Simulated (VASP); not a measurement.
Input of a VASP 6.6.1 run:

The input INCAR:

```
SYSTEM = AlN
ALGO = Normal ; DIPOL = 0.5 0.5 0.257
EDIFF = 1E-6 ; ENCUT = 520
GGA = PE ; IDIPOL = 3
ISIF = 2 ; ISMEAR = 0
IVDW = 12 ; LASPH = .True.
LCHARG = .False. ; LDIPOL = .True.
LREAL = .False. ; LWAVE = .False.
NBANDS = 11 ; NELM = 100
PREC = Accurate ; SIGMA = 0.05
```

KPOINTS

```
k-points
0
Gamma
  9 9 1
  0 0 0
```

POSCAR

```
AlN
1.0
    3.1214342214      0.0000000000      0.0000000000
   -1.5607171107      2.7032413320      0.0000000000
    0.0000000000      0.0000000000     17.5000000000
Al N
1 1
Direct
    0.3333333333      0.6666666667      0.2571428571
    0.6666666667      0.3333333333      0.2571428571
```

Potentials or basis: VASP PAW PBE potentials, release 64 (Al, N).

Launch:

```sh
$ cat potpaw_PBE.64/Al/POTCAR potpaw_PBE.64/N/POTCAR > POTCAR
$ mpirun -np 1 vasp_std > vasp.out
```

Problem. Predict the band gap on the k mesh.

Solution. 2.92 eV, indirect (least direct gap 3.63 eV).

Problem. Predict the dispersion energy per atom.

Solution. -0.093 eV.

The PBE+D3(BJ) single point behind this (2 atoms in its input) took 17 s of wall time on one MPI rank of Intel Xeon Platinum 8488C (Sapphire Rapids). The host was shared with other jobs, which can slow a run.
